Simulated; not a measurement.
Tubes are rolled from the relaxed SnSe monolayer (P3m1, bond 2.74 Å, gap on the mesh 2.26 eV), with Sn inside where it is buckled; atoms and period are relaxed, and energies count from the flat sheet.

The calculation used DFT PBE, scalar-relativistic, plane waves, PAW.

Settings: cutoff 420 eV, Γ-centred mesh 1×1×12 on the computed 12-atom cell, Gaussian smearing of 0.05 eV; no spin polarisation.

Start ((3,3)):

```yaml
crystal:
  lattice:
    - [16.00000, 0.00000, 0.00000]
    - [0.00000, 16.70000, 0.00000]
    - [0.00000, 0.00000, 3.91426]
  atoms:
    - { symbol: Sn, position: [0.64445, 0.55037, 0.50000] }
    - { symbol: Sn, position: [0.52669, 0.64504, 0.00000] }
    - { symbol: Sn, position: [0.38225, 0.59467, 0.50000] }
    - { symbol: Sn, position: [0.35555, 0.44963, 0.00000] }
    - { symbol: Sn, position: [0.47331, 0.35496, 0.50000] }
    - { symbol: Sn, position: [0.61775, 0.40533, 0.00000] }
    - { symbol: Se, position: [0.69221, 0.65453, 0.00000] }
    - { symbol: Se, position: [0.45643, 0.73675, 0.50000] }
    - { symbol: Se, position: [0.26421, 0.58222, 0.00000] }
    - { symbol: Se, position: [0.30779, 0.34547, 0.50000] }
    - { symbol: Se, position: [0.54357, 0.26325, 0.00000] }
    - { symbol: Se, position: [0.73579, 0.41778, 0.50000] }
```

Question: Relax it.

Answer: The free energy falls by 74 meV/atom.

| Property | Result |
| --- | --- |
| excess energy (meV/atom) | 147.8 |
| period (Å) | 4.236 |
| mean diameter (Å) | 6.59 |
| gap on the mesh (eV) | 0.99 |
| highest filled level or Fermi level under vacuum (eV) | 5.58 |

Relaxed structure:
```
CELL_PARAMETERS angstrom
16.00000 0.00000 0.00000
0.00000 16.70000 0.00000
0.00000 0.00000 4.23592
ATOMIC_POSITIONS crystal
Sn 0.64428 0.55938 0.50000
Sn 0.51846 0.64942 0.00000
Sn 0.37419 0.59003 0.50000
Sn 0.35572 0.44062 0.00000
Sn 0.48154 0.35058 0.50000
Sn 0.62581 0.40997 0.00000
Se 0.69444 0.65804 0.00000
Se 0.45436 0.74037 0.50000
Se 0.25993 0.58232 0.00000
Se 0.30556 0.34196 0.50000
Se 0.54564 0.25963 0.00000
Se 0.74007 0.41768 0.50000
```

The run took 4.1 min on 4 threads of Arm Neoverse V1, on a shared host, peak memory 3.1 GiB.